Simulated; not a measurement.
Zincblende TlF, relaxed with r2SCAN, was run in a PAW code under altered settings. All numbers are computed, without spin polarisation but where a row says otherwise.

```xyz
2
Lattice="0.0000 3.0129 3.0129 3.0129 0.0000 3.0129 3.0129 3.0129 0.0000" Properties=species:S:1:pos:R:3 pbc="T T T"
Tl    0.0000    0.0000    0.0000
F     1.5064    1.5064    1.5064
```

The base run's other keys:
```yaml
kpoints:
  mp_grid: { grid: [4, 4, 4] }
hamiltonian:
  xc: hse06
scf:
  occupations: { method: fixed }
  n_extra_bands: 4
```

It takes 11 iterations with 1067 plane waves at 420 eV and 8 k points, and leaves a mean stress of +1.26 GPa. The gap over this mesh is 3.935 eV. It ran on 4 threads of Arm Neoverse N1, on a shared host.

Outcomes, with energy and stress as changes against the base:
```
                                  setting    outcome  ΔF (meV/atom)  Δ mean stress (GPa)  gap on the mesh (eV)  iterations  wall time
   PBE hybrid, exx coeff 0.75, unscreened  converged              –                 -0.9                 7.850          20       12 s
 PBE hybrid, exx coeff 0.2, omega 0.5 1/Å  converged              –                 +0.1                 3.380          11        9 s
 PBE hybrid, exx coeff 1.0, omega 0.1 1/Å  converged              –                 -1.0                 7.899          18       13 s
    PBE hybrid, exx coeff 0.4, unscreened  converged              –                 -0.3                 5.615          15      9.5 s
PBE hybrid, exx coeff -0.2, omega 0.3 1/Å    refused              –                    –                     –           –     0.02 s
          kpoints.mp_grid.grid: [2, 2, 2]  converged            +62                 +1.4                 4.043          12      4.2 s
```
A dash marks a value that wasn't obtained or can't be compared. Stress is positive in compression. The base took 9.1 s.

- PBE hybrid, exx coeff 0.75, unscreened. That is 75 % exact exchange, at all ranges, against HSE06's 25 % screened at 0.208 1/Å. The mean stress moves by -0.9 GPa and the gap on the mesh by +3.915 eV (to 7.850). Totals of different functionals aren't comparable.
- PBE hybrid, exx coeff 0.2, omega 0.5 1/Å. That is 20 % exact exchange, screened with ω = 0.5 1/Å, against HSE06's 25 % screened at 0.208 1/Å. The mean stress moves by +0.1 GPa and the gap on the mesh by -0.555 eV (to 3.380). Totals of different functionals aren't comparable.
- PBE hybrid, exx coeff 1.0, omega 0.1 1/Å. That is 100 % exact exchange, screened with ω = 0.1 1/Å, against HSE06's 25 % screened at 0.208 1/Å. The mean stress moves by -1.0 GPa and the gap on the mesh by +3.964 eV (to 7.899). Totals of different functionals aren't comparable. The program warns that on this mesh the truncation of the exchange isn't bounded, so part of the change can be an error of the mesh.
- PBE hybrid, exx coeff 0.4, unscreened. That is 40 % exact exchange, at all ranges, against HSE06's 25 % screened at 0.208 1/Å. The mean stress moves by -0.3 GPa and the gap on the mesh by +1.679 eV (to 5.615). Totals of different functionals aren't comparable.
- PBE hybrid, exx coeff -0.2, omega 0.3 1/Å. The input is refused before any iteration. Error: invalid value for `hamiltonian.xc.exx.coeff`: must be finite and in (0, 1]; got -0.2

Spin-orbit coupling is left out; in compounds of Pb, Bi, Tl or Hg it can lower a gap by up to about 1 eV, split its edges or invert the bands.

The program warns that its thresholds are loose for a hybrid's stress.

The meshes of the hybrids are coarse, so their gaps aren't converged to the digits shown.
